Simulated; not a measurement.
System: HfGa$_{2}$ (parent space group No. 141, strained and rattled), 12 atoms in the cell.

Computed with PBE, all-electron LAPW, scalar-relativistic with a first-order correction to Dirac's equation for the inner shells, point nucleus in a development build.

k-mesh 3×3×1 Γ-centred; Fermi–Dirac smearing of 0.15 eV; no spin polarisation; no spin–orbit coupling.

```
Hf Ga
1.0
    -0.00484   -3.97369    0.04153
     3.90507    0.00484   -0.03154
    -2.04933    1.85380   12.36378
Hf Ga
4 8
Direct
  0.16485 0.60715 0.70053
  0.41837 0.34655 0.20003
  0.24995 0.19954 0.89697
  0.99400 0.48273 0.40111
  0.30175 0.76811 0.05203
  0.57244 0.51510 0.55671
  0.05752 0.02484 0.54740
  0.82361 0.29836 0.04455
  0.47859 0.95265 0.36843
  0.72841 0.65999 0.87186
  0.88811 0.86760 0.22225
  0.68995 0.14350 0.72299
```

Forces on the other atoms:

| atom | Fx (eV/Å) | Fy (eV/Å) | Fz (eV/Å) |
| --- | --- | --- | --- |
| Hf1 | 0.656 | 0.451 | 0.378 |
| Hf2 | 0.580 | 1.432 | -0.067 |
| Hf3 | -0.886 | -0.123 | 0.017 |
| Hf4 | -1.533 | -0.198 | -0.571 |
| Ga5 | 0.552 | -0.352 | -0.378 |
| Ga6 | 0.375 | -0.401 | -0.922 |
| Ga8 | -0.610 | 0.067 | 0.390 |
| Ga9 | 0.104 | 0.170 | 0.450 |
| Ga11 | -0.044 | -1.189 | 0.116 |
| Ga12 | -1.361 | 0.590 | 0.011 |

Q: What forces (eV/Å) act on Ga7 and Ga10, and what is the pressure?

A: Ga7: (0.781, -0.151, 0.349); Ga10: (1.386, -0.296, 0.227). The pressure is 14.75 GPa.

The k-mesh is coarse, so these values belong to this mesh and can lie far from the converged ones.
